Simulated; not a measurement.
These are results of an electronic-structure code, DFT PBE, scalar-relativistic, plane waves, PAW, not measurements. Settings: cutoff 420 eV, Γ-centred meshes spaced at most about 0.3 Å⁻¹, and about 0.25 Å⁻¹ or finer for metals (2π included), Gaussian smearing. Collinear spin in cells that started with moments and kept them past the coarse steps, no spin elsewhere.

All energies are static (0 K, no zero-point motion). All come from trial cells, and lower structures may exist.

Question: Which of these relaxed structures of TiAl3N4 is the lowest in energy?
A.

```
Ti Al N
1.0
     2.90565    0.00000    0.00000
     0.00000    2.90565    0.00000
     0.00000    0.00000    8.35620
Ti Al N
1 3 4
Direct
  0.50000 0.50000 0.00000
  0.00000 0.00000 0.74371
  0.00000 0.00000 0.25629
  0.50000 0.50000 0.50000
  0.00000 0.00000 0.00000
  0.50000 0.50000 0.25908
  0.00000 0.00000 0.50000
  0.50000 0.50000 0.74092
```

B.

```
Ti Al N
1.0
     4.13564    0.00000    0.00000
     0.00000    4.13564    0.00000
     0.00000    0.00000    4.13564
Ti Al N
1 3 4
Direct
  0.50000 0.50000 0.50000
  0.00000 0.00000 0.50000
  0.50000 0.00000 0.00000
  0.00000 0.50000 0.00000
  0.50000 0.50000 0.00000
  0.00000 0.50000 0.50000
  0.50000 0.00000 0.50000
  0.00000 0.00000 0.00000
```

Answer: A. It has Ti and Al ordered on rock salt sites, space group P4/mmm (No. 123); the next, B, with Ti and Al ordered on rock salt sites, space group Pm-3m (No. 221), lies 59 meV/atom higher. Counting N atoms around Al and Ti (those within 1.25 times the shortest such distance or 1.15 times the sum of covalent radii), the lowest and the next both have Ti 6, Al 6.

Cells relaxed within their symmetry can be saddle points. Some structure types and database cells were kept out of the candidates from the start, so a known form may be missing.

Timing: of two of the runs behind this (PBE cell relaxation; inputs of 8 atoms), the shorter took 25 s of wall time and the longer 38 s, on one thread of AMD EPYC 9R45 (Zen 5). Launch command: `dft run input.yaml --threads 1 --pin off --max-ram 2560MiB --backend cpu --events-out ev --progress --plain --runs-dir out`. The hosts were shared, so the times are rough. The program was a development build.
